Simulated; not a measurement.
Molecular dynamics on a 2×2×1 supercell (16 atoms) of Ga2SbAs (ordering on wurtzite), relaxed with r2SCAN. Forces come from PBEsol: Langevin thermostat and barostat (NPT), 450 K, steps of 1.5 fs. Computed, non-magnetic; the trajectory is short and the cell small, so nothing here is a converged average. The structure comes from a prototype and may be hypothetical.

```yaml
crystal:
  lattice:
    - [8.3308904798, 0.0, 0.0]
    - [-4.1654452399, 7.2147627917, 0.0]
    - [0.0, 0.0, 6.8697822356]
  atoms:
    - { symbol: As, position: [0.3333333333, 0.1666666667, -0.0006127982] }
    - { symbol: Sb, position: [0.1666666667, 0.3333333333, 0.4985818672] }
    - { symbol: Ga, position: [0.3333333333, 0.1666666667, 0.6406815925] }
    - { symbol: Ga, position: [0.1666666667, 0.3333333333, 0.1113493384] }
    - { symbol: As, position: [0.3333333333, 0.6666666667, -0.0006127982] }
    - { symbol: Sb, position: [0.1666666667, 0.8333333333, 0.4985818672] }
    - { symbol: Ga, position: [0.3333333333, 0.6666666667, 0.6406815925] }
    - { symbol: Ga, position: [0.1666666667, 0.8333333333, 0.1113493384] }
    - { symbol: As, position: [0.8333333333, 0.1666666667, -0.0006127982] }
    - { symbol: Sb, position: [0.6666666667, 0.3333333333, 0.4985818672] }
    - { symbol: Ga, position: [0.8333333333, 0.1666666667, 0.6406815925] }
    - { symbol: Ga, position: [0.6666666667, 0.3333333333, 0.1113493384] }
    - { symbol: As, position: [0.8333333333, 0.6666666667, -0.0006127982] }
    - { symbol: Sb, position: [0.6666666667, 0.8333333333, 0.4985818672] }
    - { symbol: Ga, position: [0.8333333333, 0.6666666667, 0.6406815925] }
    - { symbol: Ga, position: [0.6666666667, 0.8333333333, 0.1113493384] }
kpoints:
  mp_grid: { grid: [3, 3, 2] }
hamiltonian:
  xc: pbesol
scf:
  occupations: { method: fermi_dirac, width: 0.039 }
md:
  ensemble: npt_langevin
  temperature: 450
  timestep: 1.5
  n_steps: 20
  initial_velocities: maxwell_boltzmann
  seed: 2162
```

Run as `dft run input.yaml --threads 4 --pin off --max-ram 3686MiB --backend cpu --events-out ev --progress --plain --runs-dir out`. It ended after 7.7 min on 4 threads of Arm Neoverse N1 (shared host); peak host memory 1.9 GiB.

| step | t (fs) | T (K) | free energy F from step 0 (meV/atom) | kinetic energy (meV/atom) | pressure (GPa) | volume (Å³/atom) | largest force (eV/Å) |
| --- | --- | --- | --- | --- | --- | --- | --- |
| 0 | 0 | 422 | 0.0 | 54.5 | -0.25 | 25.81 | 0.06 |
| 1 | 1.5 | 378 | 0.1 | 48.8 | -0.27 | 25.81 | 0.12 |
| 2 | 3 | 352 | 0.4 | 45.5 | -0.28 | 25.81 | 0.21 |
| 3 | 4.5 | 348 | 0.9 | 44.9 | -0.28 | 25.81 | 0.29 |
| 4 | 6 | 357 | 1.5 | 46.1 | -0.27 | 25.81 | 0.37 |
| 5 | 7.5 | 328 | 2.4 | 42.4 | -0.28 | 25.81 | 0.45 |
| 6 | 9 | 330 | 3.3 | 42.7 | -0.28 | 25.81 | 0.52 |
| 7 | 10.5 | 324 | 4.4 | 41.9 | -0.30 | 25.82 | 0.59 |
| 8 | 12 | 308 | 5.5 | 39.9 | -0.31 | 25.83 | 0.65 |
| 9 | 13.5 | 310 | 6.7 | 40.1 | -0.32 | 25.84 | 0.72 |
| 10 | 15 | 309 | 7.9 | 40.0 | -0.34 | 25.85 | 0.77 |
| 11 | 16.5 | 306 | 9.2 | 39.5 | -0.35 | 25.86 | 0.81 |
| 12 | 18 | 320 | 10.5 | 41.3 | -0.35 | 25.87 | 0.85 |
| 13 | 19.5 | 310 | 11.9 | 40.1 | -0.34 | 25.87 | 0.89 |
| 14 | 21 | 267 | 13.1 | 34.5 | -0.36 | 25.87 | 0.92 |
| 15 | 22.5 | 251 | 14.2 | 32.4 | -0.37 | 25.88 | 0.94 |

The temperature goes from 422 K to 251 K in 22.5 fs. The thermostat hasn't had time to restore it. The atoms start on their lattice sites with kinetic energy alone, so much of it first passes into potential energy. The job's limit cut the run after 15 of 20 steps.

Positions (Å) and forces (eV/Å) at step 15:
```
cell (Å): 8.338 0.000 0.000; -4.169 7.221 0.000; 0.000 0.000 6.876
As   2.049   1.247  -0.008     0.350  -0.172   0.543
Sb   0.037   2.485   3.420    -0.245  -0.476   0.479
Ga   2.077   1.189   4.468    -0.121   0.253  -0.510
Ga   0.004   2.431   0.822    -0.281  -0.152  -0.494
As   0.054   4.834  -0.013    -0.450  -0.225   0.302
Sb  -2.065   6.053   3.399    -0.075  -0.072  -0.264
Ga  -0.020   4.858   4.456    -0.041  -0.030  -0.321
Ga  -2.088   5.999   0.666     0.030   0.222   0.289
As   6.224   1.121  -0.016     0.411   0.840   0.079
Sb   4.147   2.391   3.427     0.215   0.018   0.078
Ga   6.266   1.205   4.403     0.109  -0.221  -0.435
Ga   4.235   2.429   0.768    -0.372  -0.333  -0.028
As   4.159   4.785  -0.017    -0.051   0.314   0.025
Sb   2.067   5.942   3.399     0.336   0.602   0.374
Ga   4.225   4.820   4.389    -0.195  -0.119  -0.073
Ga   2.045   6.050   0.788     0.382  -0.450  -0.043
```
